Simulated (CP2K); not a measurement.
Runs of CP2K 2026.2 on Si3N4. Symmetry: P-43m, No. 215, cubic system. Conventional cell: a = 4.131 Å, b = 4.131 Å, c = 4.131 Å, α = 90.00°, β = 90.00°, γ = 90.00°. Around Si (site symmetry -42m) lie 4 N at 1.77 Å. N (site symmetry 3m) is surrounded by 3 Si at 1.77 Å. The cell was built by a generator and needn't be a form met in nature.

```csv
potentials or basis,quickstep method,MIXING ALPHA,ADDED_MOS,gap on the mesh (eV),pressure (GPa),largest force (eV/Å)
"GTH_POTENTIALS Si GTH-PBE-q4, N GTH-PBE-q5; SZV-MOLOPT-SR-GTH basis",GPW,0.4,[12],4.16,30.8,0.49
"GTH_POTENTIALS Si GTH-PBE-q4, N GTH-PBE-q5; TZVP-MOLOPT-GTH basis",GPW,0.4,[20],2.68,-1.0,0.01
all electrons (GAPW); pob-TZVP-rev2 basis,GAPW,0.2,[20],2.74,7.7,0.55
"POTENTIAL_UZH Si GTH-PBE-q4, N GTH-PBE-q5; ccGRB-D basis",GPW,0.4,[20],2.65,8.8,0.54
"POTENTIAL_UZH Si GTH-PBE-q4, N GTH-PBE-q5; TZV2P-MOLOPT-PBE-GTH basis",GPW,0.4,[20],(b),-1.5,0.11
all electrons (GAPW); pob-DZVP-rev2 basis,GAPW,0.2,[20],2.81,5.3,0.44
"GTH_POTENTIALS Si GTH-PBE-q4, N GTH-PBE-q5; DZVP-MOLOPT-SR-GTH basis",GPW,0.4,[20],2.69,(a),0.05
"POTENTIAL_UZH Si GTH-PBE-q4, N GTH-PBE-q5; DZVP-MOLOPT-PBE-GTH basis",GPW,0.4,[20],2.71,-0.4,0.08
```

Alike in all rows: task single point; level PBE; no spin polarisation; cell as given; k mesh 5 × 5 × 5; smearing fermi-dirac 0.05 eV.

Q: Fill in the values left out.

A: (a) -0.2; (b) 2.77.

Caveats: an odd mesh through Γ misses points on the zone boundary, where band edges often lie; the basis of atomic orbitals isn't converged, which shifts pressures, moduli and gaps; a minimal basis gives rough bond lengths, pressures and levels (some runs); the pressure on the cell as given is tens of GPa (some runs).

The runs don't all hold the same shells in valence.

Time and hardware: 8 timed runs behind this (PBE single point; inputs of 7 atoms) needed 12 s to 2.1 min of wall time each (median 34 s), on one thread of Arm Neoverse V2. Launch command: `OMP_NUM_THREADS=1 cp2k.psmp -i si3n4_scf.inp -o si3n4_scf.out`. The hosts were shared with other jobs, which can slow a run.
